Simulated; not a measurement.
This run works on a generated trial structure, not on a known crystal.

Input and command of a plane-wave DFT calculation:

```yaml
crystal:
  lattice:
    - [3.08590909, 1.78165045, 2.55540652]
    - [-3.08590909, 1.78165045, 2.55540652]
    - [0.0, -3.56330089, 2.55540652]
  atoms:
    - { symbol: Hg, position: [0.5, 0.2449, 0.7551] }
    - { symbol: Hg, position: [0.7551, 0.5, 0.2449] }
    - { symbol: Hg, position: [0.2449, 0.7551, 0.5] }
    - { symbol: H, position: [0.25209999, 0.25209999, 0.25209999] }
    - { symbol: H, position: [0.74790001, 0.74790001, 0.74790001] }
basis:
  ecutwfc: 420
kpoints:
  mp_grid: { grid: [6, 6, 6] }
hamiltonian:
  xc: pbe
scf:
  occupations: { method: gaussian, width: 0.1 }
  lower_state_search: "off"
output:
  forces: true
  stress: true
  eigenvalues: true
relax:
  adjacent_minimum: "off"
  f_tol: 0.04
  max_steps: 70
  cell: { stress_tol: 0.4 }
```

```bash
dft run input.yaml --threads 1 --pin off --max-ram 2560MiB --backend cpu --events-out ev --progress --plain --runs-dir out
```

Processor: Intel(R) Xeon(R) CPU @ 2.80GHz (Skylake/Cascade Lake), 1 thread, on a host shared with other jobs.

**Question.** How long does it run, and how much memory does it take?

**Answer.** About 66 s, peak memory 0.43 GiB. It solves 38 bands at 32 k points (after reduction by symmetry) with about 1781 plane waves (on the last cell), in 57 SCF iterations over 10 ionic steps.
